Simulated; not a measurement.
The calculation used DFT PBE, scalar-relativistic, plane waves, PAW. All cells share a 420 eV cutoff and Γ-centred k meshes spaced at most about 0.3 Å⁻¹ (2π included). No spin polarisation.

All energies are static (0 K, no zero-point motion).

Task: Which of these relaxed structures of SiGe3C4 is the lowest in energy?
1.

```cif
data_structure
_symmetry_space_group_name_H-M 'P3m1'
_symmetry_Int_Tables_number 156
_cell_length_a 3.2090
_cell_length_b 3.2090
_cell_length_c 10.5627
_cell_angle_alpha 90.000
_cell_angle_beta 90.000
_cell_angle_gamma 120.000
_cell_volume 94.20
loop_
_atom_site_label
_atom_site_type_symbol
_atom_site_symmetry_multiplicity
_atom_site_Wyckoff_symbol
_atom_site_fract_x
_atom_site_fract_y
_atom_site_fract_z
_atom_site_occupancy
Si1 Si 1 a 0.00000 0.00000 0.75342 1
Ge1 Ge 1 c 0.66667 0.33333 0.99865 1
Ge2 Ge 1 c 0.66667 0.33333 0.50608 1
Ge3 Ge 1 a 0.00000 0.00000 0.25217 1
C1 C 1 c 0.66667 0.33333 0.18793 1
C2 C 1 c 0.66667 0.33333 0.69691 1
C3 C 1 a 0.00000 0.00000 0.44155 1
C4 C 1 a 0.00000 0.00000 0.93330 1
```

2.

```cif
data_structure
_symmetry_space_group_name_H-M 'I-42m'
_symmetry_Int_Tables_number 121
_cell_length_a 4.5501
_cell_length_b 4.5501
_cell_length_c 9.0937
_cell_angle_alpha 90.000
_cell_angle_beta 90.000
_cell_angle_gamma 90.000
_cell_volume 188.27
loop_
_atom_site_label
_atom_site_type_symbol
_atom_site_symmetry_multiplicity
_atom_site_Wyckoff_symbol
_atom_site_fract_x
_atom_site_fract_y
_atom_site_fract_z
_atom_site_occupancy
Si1 Si 2 b 0.50000 0.50000 0.00000 1
Ge1 Ge 4 d 0.00000 0.50000 0.25000 1
Ge2 Ge 2 a 0.00000 0.00000 0.00000 1
C1 C 8 i 0.74072 0.25928 0.12142 1
```

Result: 2. The other, cell 1, lies 16 meV/atom higher. Forms: cell 2 I-42m; cell 1 P3m1. Counting C atoms around Ge and Si (those within 1.25 times the shortest such distance or 1.15 times the sum of covalent radii): cell 2 has Si 4, Ge 4; cell 1 has Si 4, Ge 4. Both come from invented guesses. Even the lowest of the cells shown lies +0.28 eV/atom against the elements.

Cells relaxed within their symmetry can be saddle points. Some structure types and database cells were kept out of the candidates from the start, so a known form may be missing.
